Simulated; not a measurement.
Theory: DFT PBE, scalar-relativistic, plane waves, PAW. Cutoff 420 eV, Γ-centred meshes of about 0.25 Å⁻¹ or finer for metals and 0.3 Å⁻¹ for insulators (2π included), Gaussian smearing. No spin polarisation.

Relaxed structures of Be₂CdTe₃, with energies over the first row. Coordination counts Te atoms around Be and Cd (those within 1.25 times the shortest such distance or 1.15 times the sum of covalent radii, 1.27 where that leaves under three).

| # | form | sites | V (Å³/atom) | coordination | ΔE (meV/atom) |
| --- | --- | --- | --- | --- | --- |
| 1 | Cmc2_1 | Be 8b; Cd 4a; Te 8b, 4a | 26.4 | Be 4, Cd 4 | 0 |
| 2 | Imm2 | Be 4d; Cd 2a; Te 4d, 2b | 26.5 | Be 4, Cd 4 | 10 |
| 3 | I-4m2 | Be 4e; Cd 2a; Te 4f, 2c | 26.7 | Be 4, Cd 4 | 30 |

A further structure, relaxed alike:

Space group P3m1 (No. 156). a = 4.201 Å, b = 4.201 Å, c = 10.539 Å, α = 90.00°, β = 90.00°, γ = 120.00°
| atom | site | symmetry | x | y | z |
| --- | --- | --- | --- | --- | --- |
| Be | 1c | 3m. | 0.6667 | 0.3333 | 0.6525 |
| Be | 1b | 3m. | 0.3333 | 0.6667 | 0.3482 |
| Cd | 1a | 3m. | 0.0000 | 0.0000 | 0.0095 |
| Te | 1c | 3m. | 0.6667 | 0.3333 | 0.8828 |
| Te | 1a | 3m. | 0.0000 | 0.0000 | 0.2766 |
| Te | 1b | 3m. | 0.3333 | 0.6667 | 0.5805 |

Question: Where does it fall in the ranking, and at what energy?

Answer: It is the highest, 64 meV/atom above row 1, with space group P3m1 (No. 156) and 26.8 Å³/atom. Counting Te atoms around Be and Cd, this cell and row 1 both have Be 4, Cd 4. Around Be on its first site lie 4 Te at 2.43–2.54 Å; Be on its second site is surrounded by 4 Te at 2.45–2.54 Å; around Cd lie 4 Te at 2.77–2.82 Å; Te on its first site has 1 Be at 2.43 Å and 3 Cd at 2.77 Å; 2 more sites not described.

Spin–orbit coupling, which can matter for Te, is left out. With atoms moved at random, row 1 came back. Row 2, row 3 and the further cell had no clear such test and can be saddle points.

Timing: 4 of the runs behind this (PBE cell relaxation; inputs of 6 to 12 atoms) took 77 s to 5.3 min of wall time each, on one thread of Arm Neoverse V2. Launch command: `dft run input.yaml --threads 1 --pin off --max-ram 2560MiB --backend cpu --events-out ev --progress --plain --runs-dir out`. The hosts were shared, so the times are rough. The program was a development build.
